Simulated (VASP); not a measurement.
**GeSe (strained rocksalt), PBE single-point calculation: VASP's output and the unnamed code's**

POSCAR

```
Ge Se
 1.0000000000000000
     0.0000000000000000    2.9233261879999999    2.9233261879999999
     2.9233261879999999    0.0000000000000000    2.9233261879999999
     2.9233261879999999    2.9233261879999999    0.0000000000000000
 Ge  Se
   1   1
Cartesian
  0.0000000000000000  0.0000000000000000  0.0000000000000000
  2.9233261879999999  2.9233261879999999  2.9233261879999999
```

VASP ran with the recommended PBE PAW datasets (20 valence electrons in the cell).

From OUTCAR

```
k-points           NKPTS =     29   k-points in BZ     NKDIM =     29   number of bands    NBANDS=     17

   NELECT =      20.0000    total number of electrons

   dimension x,y,z NGX =    32 NGY =   32 NGZ =   32
   dimension x,y,z NGXF=    64 NGYF=   64 NGZF=   64

  energy-cutoff  :      520.00
  volume of cell :       49.96
      direct lattice vectors                 reciprocal lattice vectors
     0.000000000  2.923326188  2.923326188    -0.171038046  0.171038046  0.171038046
     2.923326188  0.000000000  2.923326188     0.171038046 -0.171038046  0.171038046
     2.923326188  2.923326188  0.000000000     0.171038046  0.171038046 -0.171038046

 k-points in reciprocal lattice and weights: KPOINTS created by Atomic Simulation Env
   0.00000000  0.00000000  0.00000000       0.002
   0.12500000  0.00000000  0.00000000       0.016
   0.25000000  0.00000000  0.00000000       0.016
   0.37500000  0.00000000  0.00000000       0.016
   0.50000000  0.00000000  0.00000000       0.008
   0.12500000  0.12500000  0.00000000       0.012
   0.25000000  0.12500000  0.00000000       0.047
   0.37500000  0.12500000  0.00000000       0.047
   ...

 E-fermi :   3.9488

 k-point     1 :       0.0000    0.0000    0.0000
  band No.  band energies     occupation
      1     -21.1953      2.00000
      2     -21.1953      2.00000
      3     -21.1952      2.00000
      4     -21.1952      2.00000
      5     -21.1952      2.00000
      6     -10.0102      2.00000
      7      -1.9808      2.00000
      8       2.0016      2.00000
      9       2.0016      2.00000
     10       2.0016      2.00000
     11       7.6825      0.00000
     12       7.6825      0.00000
     13       7.6825      0.00000
     14      10.2046      0.00000
     15      10.2046      0.00000
     16      10.2046      0.00000
     17      12.3266      0.00000

 k-point     2 :       0.1250    0.0000    0.0000
  band No.  band energies     occupation
      1     -21.1955      2.00000
      2     -21.1955      2.00000
      3     -21.1951      2.00000
      4     -21.1948      2.00000
      5     -21.1948      2.00000
      6      -9.8833      2.00000
      7      -2.4606      2.00000
      8       2.0161      2.00000
      9       2.0161      2.00000
     10       2.2855      2.00000
     11       7.0099      0.00000
     12       7.0526      0.00000
     13       7.0526      0.00000
     14      10.1749      0.00000
     15      10.5744      0.00000
     16      10.5744      0.00000
     17      13.3047      0.00000

 k-point     3 :       0.2500    0.0000    0.0000
  band No.  band energies     occupation
      1     -21.1961      2.00000
      2     -21.1961      2.00000
      3     -21.1948      2.00000
      4     -21.1937      2.00000
      5     -21.1937      2.00000
      6      -9.5338      2.00000
      7      -3.4864      2.00000
      8       2.0759      2.00000
      9       2.0759      2.00000
     10       2.8124      2.00000
     11       5.8242      0.00000
     12       5.9641      0.00000
     13       5.9641      0.00000
     14      10.5845      0.00000
     15      11.6159      0.00000
     16      11.6159      0.00000
     17      15.2988      0.00000

 k-point     4 :       0.3750    0.0000    0.0000
  band No.  band energies     occupation
      1     -21.1967      2.00000
      2     -21.1967      2.00000
      3     -21.1946      2.00000
      4     -21.1926      2.00000
      5     -21.1926      2.00000
      6      -9.0891      2.00000
      7      -4.4726      2.00000
      8       2.1848      2.00000
      9       2.1848      2.00000
     10       3.3336      2.00000
     11       4.7693      0.00000
     12       5.1017      0.00000
     13       5.1017      0.00000
     14      11.7464      0.00000
     15      13.2445      0.00000
     16      13.2446      0.00000
     17      15.5530      0.00000

 k-point     5 :       0.5000    0.0000    0.0000
  band No.  band energies     occupation
      1     -21.1970      2.00000
      2     -21.1970      2.00000
      3     -21.1945      2.00000
      4     -21.1922      2.00000
      5     -21.1922      2.00000
      6      -8.8562      2.00000
      7      -4.9051      2.00000
      8       2.2526      2.00000
      9       2.2526      2.00000
     10       3.8379      1.99221
     11       4.0597      0.00779
     12       4.7660      0.00000
     13       4.7660      0.00000
     14      13.0238      0.00000
     15      14.2935      0.00000
     16      15.1670      0.00000
     17      15.1670      0.00000

 ...

  Total       -1.3911665     -1.3911665     -1.3911665     -0.0000000      0.0000000      0.0000000
  in kB      -44.6095522    -44.6095522    -44.6095522     -0.0000000      0.0000000      0.0000000
  external PRESSURE =     -44.6095522 kB  Pullay stress =       0.0000000 kB

 POSITION                                       TOTAL-FORCE (eV/Angst)
 -----------------------------------------------------------------------------------
      0.00000      0.00000      0.00000        -0.000000      0.000000     -0.000000
      2.92333      2.92333      2.92333         0.000000     -0.000000      0.000000
 -----------------------------------------------------------------------------------
    total drift:                                0.000000     -0.000000     -0.000000

  FREE ENERGIE OF THE ION-ELECTRON SYSTEM (eV)
  ---------------------------------------------------
  free  energy   TOTEN  =        -8.3797832205 eV

  energy  without entropy=       -8.3797672881  energy(sigma->0) =       -8.37977525
```

The two codes use different PAW datasets and cutoffs. VASP's cell holds 20 valence electrons and the unnamed code's 30. The unnamed code's stress includes a Pulay correction; VASP's doesn't.

What does the unnamed code give for the same cell and level of theory?

gap between bands v and c 0.22 eV; least direct gap 0.22 eV; pressure -4.5 GPa.

The unnamed code printed

```
SCF 1 converged in 6 iterations: F = -9764.421419 eV  dr2 = 4.99e-9
  greatest PAW one-centre occupation: 1.000 electrons in one spin orbital (limit 2), on the Se atom at site 1 (counted from 0), in its partial waves of l = 2
NSCF: frozen V_eff on 7 k-points
SCF converged after 6 iterations
Free energy (F): -9764.421419 eV
Harris-Foulkes:  -9764.421419 eV  (|F-HF|=3.81e-9)
Internal energy: -9764.421403 eV  (E = F + TS)
E sigma→0 (E₀):  -9764.421411 eV
Entropy (-TS):   -0.000015 eV (-0.008 meV/atom)
Fermi energy:    7.883785 eV
--- Per-component energies (eV) ---
  E_band       = -549.444867
  E_kinetic    = 224.462556
  E_local      = -4751.429752  (includes V_loc(G=0)·N_el)
  E_nonlocal   = -182.768326
  E_hartree    = 2201.773118
  E_xc         = -178.117183
  E_vxc        = -160.284867  (∫ρ·V_xc dr)
  E_paw        = -3925.158714  (= ΣΔE_a)
  E_vpaw       = -82.974196  (= ΣTr[D̂ρ^β])
  E_aug_tail   = -0.000315  (compensation charges beyond the density's cutoff)
  E_ewald      = -3153.182788
  E_smearing   = -0.000015  (= −TS)
  E_closure    = -0.000000  (closes the sum)
  Σ components = -9764.421419   (vs F -9764.421419, Δ=0.00e0)
--- Forces (eV/Å), atoms counted from 1 ---
  atom   1  Ge    -0.00000000    -0.00000000    -0.00000000
  atom   2  Se    -0.00000000     0.00000000     0.00000000
  max |Σ_I F_I| component: 1.99e-30 eV/Å
--- Stress (GPa, compression-positive) ---
       -4.491539      -0.000000       0.000000
       -0.000000      -4.491539      -0.000000
        0.000000       0.000000      -4.491539
  P = ⅓ Tr σ = -4.4915 GPa (-44.915 kbar)
--- Band table (eV; the first three rows and the last of 29) ---
  k-point 0: bands = ["-39.8050", "-39.8050", "-39.8040", "-39.8040", "-39.8040", "-17.2630", "-17.2630", "-17.2630", "-17.2624", "-17.2624", "-6.0766", "1.9534", "5.9357", "5.9357", "5.9357", "11.6181", "11.6181", "11.6181", "14.1408"]
  k-point 1: bands = ["-39.8050", "-39.8050", "-39.8040", "-39.8040", "-39.8040", "-17.2629", "-17.2629", "-17.2629", "-17.2624", "-17.2624", "-5.9498", "1.4738", "5.9502", "5.9502", "6.2197", "10.9454", "10.9885", "10.9885", "14.1105"]
  k-point 2: bands = ["-39.8050", "-39.8050", "-39.8040", "-39.8040", "-39.8040", "-17.2635", "-17.2635", "-17.2627", "-17.2614", "-17.2614", "-5.6005", "0.4484", "6.0100", "6.0100", "6.7468", "9.7596", "9.9003", "9.9003", "14.5193"]
  k-point 28: bands = ["-39.8050", "-39.8049", "-39.8039", "-39.8039", "-39.8038", "-17.2660", "-17.2622", "-17.2617", "-17.2617", "-17.2589", "-4.6266", "-0.0825", "3.2202", "3.2202", "7.0106", "9.0052", "13.0260", "13.0260", "14.9208"]
```

Time and hardware: the PBE single point behind this (2 atoms in its input) needed 16 s of wall time on one MPI rank of Intel Xeon Platinum 8488C. The command was `mpirun -np 1 vasp_std`. The host was shared with other jobs.
